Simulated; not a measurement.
All numbers below come from DFT PBE, scalar-relativistic, plane waves, PAW. All cells share a 420 eV cutoff and Γ-centred k meshes spaced at most about 0.3 Å⁻¹ (about 0.25 or finer for metals, 2π included). Spin is collinear.

Temperature and zero-point effects are left out.

Question: Which of these relaxed structures of Co₂Ru is the lowest in energy?
A.
(parallel moments up to 1.8 μB)
```cif
data_structure
_symmetry_space_group_name_H-M 'Fd-3m:1'
_symmetry_Int_Tables_number 227
_cell_length_a 6.6179
_cell_length_b 6.6179
_cell_length_c 6.6179
_cell_angle_alpha 90.000
_cell_angle_beta 90.000
_cell_angle_gamma 90.000
_cell_volume 289.85
loop_
_atom_site_label
_atom_site_type_symbol
_atom_site_symmetry_multiplicity
_atom_site_Wyckoff_symbol
_atom_site_fract_x
_atom_site_fract_y
_atom_site_fract_z
_atom_site_occupancy
Co1 Co 16 c 0.12500 0.12500 0.12500 1
Ru1 Ru 8 b 0.00000 0.00000 0.50000 1
```

B.
(opposed, unequal moments (Co +1.6, Co -1.2 μB))
```cif
data_structure
_symmetry_space_group_name_H-M 'P-6m2'
_symmetry_Int_Tables_number 187
_cell_length_a 2.6122
_cell_length_b 2.6122
_cell_length_c 12.1626
_cell_angle_alpha 90.000
_cell_angle_beta 90.000
_cell_angle_gamma 120.000
_cell_volume 71.87
loop_
_atom_site_label
_atom_site_type_symbol
_atom_site_symmetry_multiplicity
_atom_site_Wyckoff_symbol
_atom_site_fract_x
_atom_site_fract_y
_atom_site_fract_z
_atom_site_occupancy
Co1 Co 2 i 0.66667 0.33333 0.33896 1
Co2 Co 1 b 0.00000 0.00000 0.50000 1
Ru1 Ru 2 g 0.00000 0.00000 0.16869 1
Co3 Co 1 e 0.66667 0.33333 0.00000 1
```

C.
(parallel moments up to 1.0 μB)
```cif
data_structure
_symmetry_space_group_name_H-M 'Fm-3m'
_symmetry_Int_Tables_number 225
_cell_length_a 5.5418
_cell_length_b 5.5418
_cell_length_c 5.5418
_cell_angle_alpha 90.000
_cell_angle_beta 90.000
_cell_angle_gamma 90.000
_cell_volume 170.20
loop_
_atom_site_label
_atom_site_type_symbol
_atom_site_symmetry_multiplicity
_atom_site_Wyckoff_symbol
_atom_site_fract_x
_atom_site_fract_y
_atom_site_fract_z
_atom_site_occupancy
Co1 Co 8 c 0.25000 0.75000 0.75000 1
Ru1 Ru 4 a 0.00000 0.00000 0.00000 1
```

Answer: B. The next of these, A, lies 88 meV/atom higher. Forms: B P-6m2; A cubic Laves (C15) type, Fd-3m; C fluorite type, Fm-3m. Counting all near atoms (those within 1.25 times the shortest distance at each site; a plus sign parts nearer from farther groups): B has Co 12, Ru 12; A has Co 6+6, Ru 16; C has Co 4+6, Ru 8. All come from invented guesses. Even the lowest of the cells shown lies +0.11 eV/atom against the elements.

The magnetic state reached may not be the lowest. Cells relaxed within their symmetry can be saddle points. Some candidate types were left out of the draw beforehand, so a known form may be missing.
